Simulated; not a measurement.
Method: DFT PBE, scalar-relativistic, plane waves, PAW. Settings: cutoff 420 eV, Γ-centred meshes spaced at most about 0.3 Å⁻¹, and about 0.25 Å⁻¹ or finer for metals (2π included), Gaussian smearing. No spin polarisation.

All energies are static (0 K, no zero-point motion).

Two forms of HfTeSe5 were relaxed alike.

A. Space group P2_1/m (No. 11), monoclinic, a = 5.704 Å, b = 3.722 Å, c = 19.972 Å, β = 96.2°. Hf has 6 Se at 2.71–2.75 Å and 2 Se at 2.99–3.00 Å; Te has 3 Se at 2.80–2.90 Å and 2 Te at 3.14 Å; Se on its first site has 1 Se at 2.39 Å and 2 Hf at 2.75 Å; around Se on its second site lie 1 Se at 2.39 Å and 2 Hf at 2.74 Å; around Se on its third site lie 2 Hf at 2.71 Å and 2 Hf at 2.99–3.00 Å; 2 more sites not described.

B. Space group P3m1 (No. 156), trigonal, a = 3.783 Å, c = 16.105 Å. Hf has 6 Se at 2.69 Å; around Te lie 6 Se at 2.85–2.94 Å; around Se on its first site lie 3 Hf at 2.69 Å; Se on its second site is surrounded by 3 Hf at 2.69 Å; around Se on its third site lie 3 Se at 2.82 Å and 3 Te at 2.94 Å; 2 more sites not described.

Question: Which would you expect to be lower, and how large is the difference?

Answer: A is lower, by 129 meV/atom. A has space group P2_1/m (No. 11), 30.1 Å³/atom and no gap on its mesh; B has space group P3m1 (No. 156), 28.5 Å³/atom and no gap. Counting Se atoms around Hf and Te (those within 1.25 times the shortest such distance or 1.15 times the sum of covalent radii), A has Hf 8, Te 3 and B has Hf 6, Te 6. A holds Se–Se pairs (shortest 2.35 Å); in B the shortest Se–Se distance is 2.82 Å, near bonding range too. Both come from invented guesses.

No dispersion correction is applied, so the spacing and binding between layers, chains or molecules are poorly described (P2_1/m, P3m1), and this can change margins and order among such cells. These runs have no spin–orbit coupling, which can matter for Hf and Te. Cells relaxed within their symmetry can be saddle points.
